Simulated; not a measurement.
NaI, KI, CsI: one prototype (rocksalt), with Na, K, Cs on the same site. Each was relaxed with r2SCAN in a PAW code, and the gaps are read on those cells (d direct, i indirect). All cells are spin-unpolarised, without nuclear motion, and some may be hypothetical.

| compound | a (Å) | gap, PBE (eV) | gap, r2SCAN (eV) | gap, HSE06 (eV) | mean ε∞, r2SCAN | G0W0@PBE gap (eV) |
| --- | --- | --- | --- | --- | --- | --- |
| KI | 7.089 | 3.94 d (Γ) | 4.59 d (Γ) | 4.94 d (Γ) | 2.7 | 6.06 (265 empty bands, 120 eV, 4×4×4) |
| CsI | 7.786 | 3.92 d (Γ) | 4.48 d (Γ) | 4.89 d (Γ) | 2.6 | 6.08 (874 empty bands, 220 eV, 4×4×4) |

G0W0 gaps are PBE's gap plus the shift on the mesh. The G0W0 figures hold for the stated bands, cutoff and mesh and aren't extrapolated.

Problem. Fill in the row for NaI.

Solution.
```
compound  a (Å)  gap, PBE (eV)  gap, r2SCAN (eV)  gap, HSE06 (eV)  mean ε∞, r2SCAN                      G0W0@PBE gap (eV)
     NaI  6.459     3.66 d (Γ)        4.45 d (Γ)       4.69 d (Γ)              3.2  5.61 (201 empty bands, 120 eV, 4×4×4)
```
Na has 6 I at 3.23 Å; I has 6 Na at 3.23 Å.

No spin-orbit coupling is included; it can move band edges with weight on the heavy atoms by tenths of an eV.

The meshes of the hybrids are coarse, so their gaps aren't converged to the digits shown.

Run times: 22 timed runs behind this (inputs of 2 atoms) took 2.3 s to 16 min of wall time each (median 10 s), on 2 threads of Arm Neoverse V1 (where recorded). Of these: PBE band structure (3 runs), 2.3 to 2.4 s each; HSE06 single point (3 runs), 36 to 60 s each. Each time covers all that its run computed. Some hosts were shared, so the times are rough. The program was a development build.
